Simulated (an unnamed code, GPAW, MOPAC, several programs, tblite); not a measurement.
**Many methods on one cell: BaBrI (Janus 1T monolayer)**

A free-standing Janus 1T monolayer of BaBrI, relaxed with r2SCAN in the unnamed code, was computed with several methods. In-plane lattice: a = 5.050 Å, b = 5.050 Å, γ = 120.0°; thickness between the outer nuclei 3.31 Å. Ba has 3 Br at 3.26 Å and 3 I at 3.46 Å; Br has 3 Ba at 3.26 Å; I has 3 Ba at 3.46 Å. Simulation only: spin-unpolarised, and no claim that this is the phase found in nature.

```yaml
crystal:
  lattice:
    - [5.05041, 0.00000, 0.00000]
    - [-2.52521, 4.37378, 0.00000]
    - [0.00000, 0.00000, 31.88089]
  atoms:
    - { symbol: Ba, position: [0.00000, 0.00000, 0.28651] }
    - { symbol: Br, position: [0.33333, 0.66667, 0.33215] }
    - { symbol: I, position: [0.66667, 0.33333, 0.22824] }
```
The sheet repeats along a and b alone.

Gaps and times are for a single point on this cell. Times are rough, from shared hosts (Arm Neoverse V2), and each method has its own mesh and cell size. PM6 (MOPAC): levels, charges or heat of formation failed a check of plausibility, so no values are given. PM6 (MOPAC), PM7 (MOPAC), GFN1-xTB (tblite), GFN2-xTB (tblite) treat a cluster of cells at its zone centre, which samples few k points: where these miss a band edge, the gap comes out too large for that reason alone. Gaps from k meshes are read at a limited set of points (mesh, symmetry points, PBE's band edges), so each method's own least gap may be somewhat smaller. xTB and the PM methods were fitted mostly to molecules, and can miss a solid's gap by electronvolts. Minimal bases can be far off for gaps. GLLB-SC's gap includes the derivative discontinuity. d marks a direct gap, i an indirect one (no mark: not told apart), a dash a value that wasn't computed or didn't pass its checks.

```csv
method,kind,gap (eV),atoms computed,processor time
PM7 (MOPAC),semi-empirical,8.90,12,
PM6 (MOPAC),semi-empirical,–,12,
GFN2-xTB (tblite),tight binding,5.81,12,
GFN1-xTB (tblite),tight binding,3.43,12,
light PBE (260 eV and a coarse mesh),light plane-wave,4.53 i,3,4.4 s
PBE/single zeta (GPAW),small basis,4.51 i,3,
PBE,semilocal,4.53 i,3,17 s
r2SCAN,semilocal,5.01 i,3,47 s
GLLB-SC (GPAW),model potential,7.95,3,
```

Against r2SCAN (5.01 eV) and with closed or daggered gaps left aside, the nearest gap at the points sampled is that of light PBE (260 eV and a coarse mesh) (-0.48 eV) and the farthest that of PM7 (MOPAC) (+3.89 eV). r2SCAN is only a yardstick of convenience: semilocal gaps usually lie below measured ones, which GLLB-SC and hybrids aim to mend.

No spin-orbit coupling is included; it can move band edges with weight on the heavy atoms by tenths of an eV.
